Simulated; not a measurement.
The calculation used an electronic-structure code, DFT PBE, scalar-relativistic, plane waves, PAW. Settings: cutoff 420 eV, Γ-centred meshes spaced at most about 0.3 Å⁻¹, and about 0.25 Å⁻¹ or finer for metals (2π included), Gaussian smearing. No spin polarisation.

Each guess is relaxed in cell and atoms at zero pressure, on a coarse mesh first where it starts far from rest and then on a converged one. The steps can't lower the symmetry of the start, but it can rise. Energies are static (0 K, no zero-point motion).

Two unrelaxed guesses for Y₃NbO₂:

A.

```cif
data_structure
_symmetry_space_group_name_H-M 'P-4m2'
_symmetry_Int_Tables_number 115
_cell_length_a 3.6079
_cell_length_b 3.6079
_cell_length_c 7.9483
_cell_angle_alpha 90.000
_cell_angle_beta 90.000
_cell_angle_gamma 90.000
_cell_volume 103.46
loop_
_atom_site_label
_atom_site_type_symbol
_atom_site_symmetry_multiplicity
_atom_site_Wyckoff_symbol
_atom_site_fract_x
_atom_site_fract_y
_atom_site_fract_z
_atom_site_occupancy
Y1 Y 1 b 0.50000 0.50000 0.00000 1
Y2 Y 2 g 0.00000 0.50000 0.37863 1
Nb1 Nb 1 a 0.00000 0.00000 0.00000 1
O1 O 2 g 0.00000 0.50000 0.73761 1
```

B.

```cif
data_structure
_symmetry_space_group_name_H-M 'P4/mmm'
_symmetry_Int_Tables_number 123
_cell_length_a 3.1819
_cell_length_b 3.1819
_cell_length_c 9.7526
_cell_angle_alpha 90.000
_cell_angle_beta 90.000
_cell_angle_gamma 90.000
_cell_volume 98.74
loop_
_atom_site_label
_atom_site_type_symbol
_atom_site_symmetry_multiplicity
_atom_site_Wyckoff_symbol
_atom_site_fract_x
_atom_site_fract_y
_atom_site_fract_z
_atom_site_occupancy
Y1 Y 2 h 0.50000 0.50000 0.18173 1
Y2 Y 1 d 0.50000 0.50000 0.50000 1
Nb1 Nb 1 a 0.00000 0.00000 0.00000 1
O1 O 2 g 0.00000 0.00000 0.33928 1
```

Task: Do they relax into the same structure? If not, which is lower?

Result: No. B ends lower, by 0.50 eV/atom. A: P-4m2 at 17.2 Å³/atom → P-4m2 at 19.5 Å³/atom; B: P4/mmm at 16.5 Å³/atom → P4/mmm at 16.9 Å³/atom. Counting O atoms around Nb and Y (those within 1.25 times the shortest such distance or 1.15 times the sum of covalent radii, 1.27 where that leaves under three; a plus sign parts nearer from farther groups; the shortest distance is added where it exceeds 1.18 times the sum of covalent radii; a slash parts the counts of unlike sites), the end of A has Y 4, Nb 4 and the end of B has Y 4/8, Nb 2+8 from 4.2 Å. End of A. Conventional cell: a = 3.795 Å, c = 8.143 Å. Y on a site of symmetry -4m2 has 4 O at 2.44 Å, 4 Nb at 2.68 Å, 4 Y at 3.41 Å and 4 Y at 3.79 Å; Nb has 4 O at 2.44 Å, 4 Y at 2.68 Å and 4 Y at 3.41 Å; O has 2 Nb at 2.44 Å, 2 Y at 2.44 Å and 4 Y at 2.98 Å; 1 more site not described. End of B. Conventional cell: a = 3.009 Å, c = 11.193 Å. Y on a site of symmetry 4mm is surrounded by 4 O at 2.77 Å, 5 Y at 3.01–3.14 Å and 4 Nb at 3.25 Å; Nb has 4 Nb at 3.01 Å and 8 Y at 3.25 Å; O is surrounded by 4 Y at 2.53 Å, 1 O at 2.74 Å, 4 Y at 2.77 Å and 4 O at 3.01 Å; 1 more site not described.

Ends held by symmetry can be saddle points. Neither end is the lowest form computed: that has space group P-3m1 (No. 164) and lies 241 meV/atom below the better end. A magnetic state wasn't ruled out in cells without spin, among them P4/mmm, P-4m2.

Some types were kept out of the candidates beforehand, so the set may lack a known form.
